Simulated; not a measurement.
## Abstraction of H: C3H6O2 + CF3 → C3H5O2 + CHF3

Species: C3H6O2 (methyl acetate) `COC(C)=O`, singlet; CF3 (trifluoromethyl radical) `F[C](F)F`, doublet; C3H5O2 `[CH2]OC(C)=O`, doublet; CHF3 (trifluoromethane) `FC(F)F`, singlet. A radical takes H: the energy is the difference in strength between two C–H bonds in different surroundings.

Shapes, held fixed at every level: PBE0-D4/def2-TZVP. Flexible molecules stand in one conformer, not always the lowest. Programs: an electronic-structure code. The zero-point and thermal change to 298 K, harmonic and unscaled (PBE0-D4/def2-TZVP), is -4.4 kJ/mol.

| level | kind | ΔH(298 K) (kJ/mol) | less CCSD(T)/CBS estimate | core time (sum over the molecules) |
| --- | --- | --- | --- | --- |
| HF/def2-TZVPP | Hartree–Fock | -26.8 | +4.8 | – |
| PBE-D4/def2-TZVPP | GGA | -27.1 | +4.5 | 30 s |
| r2SCAN-D4/def2-TZVPP | meta-GGA | -28.4 | +3.2 | 54 s |
| B3LYP-D4/def2-TZVPP | global hybrid | -29.4 | +2.2 | 45 s |
| wB97X-V/def2-TZVPP | range-separated hybrid | -27.1 | +4.5 | 88 s |
| CCSD(T)/def2-SVP | coupled cluster or CI | -25.7 | +5.9 | 79 s |
| CCSD/def2-SVP | coupled cluster or CI | -26.6 | +5.0 | – |
| CCSD(T)/CBS estimate | coupled cluster or CI | -31.6 | 0.0 | 53 min |

The highest level, CCSD(T)/CBS estimate, gives ΔH(298 K) = -31.6 kJ/mol; the levels span -31.6 to -25.7. The column of differences is taken from that level and isn't an error. No measured value is set beside it here. Open shells run unrestricted. The CBS estimate extrapolates MP2 from def2-TZVPP and def2-QZVPP and adds CCSD(T) − MP2 in the triple-zeta set, cores frozen. Core time is wall time times threads, on shared x86 and Arm servers, and rough.

Run times: 28 of the runs behind this (inputs of 4 to 11 atoms) took 0.5 s to 12 min of wall time each (median 4.2 s), on 2 to 4 threads of various AMD EPYC and Arm Neoverse processors (where recorded). Of these: PBE-D4/def2-TZVPP single point (4 runs), 0.65 to 2.4 s each; CCSD(T)/def2-TZVPP single point (4 runs), 4.3 s to 12 min each. This isn't a like-for-like benchmark. Some hosts were shared, and the program was a development build.
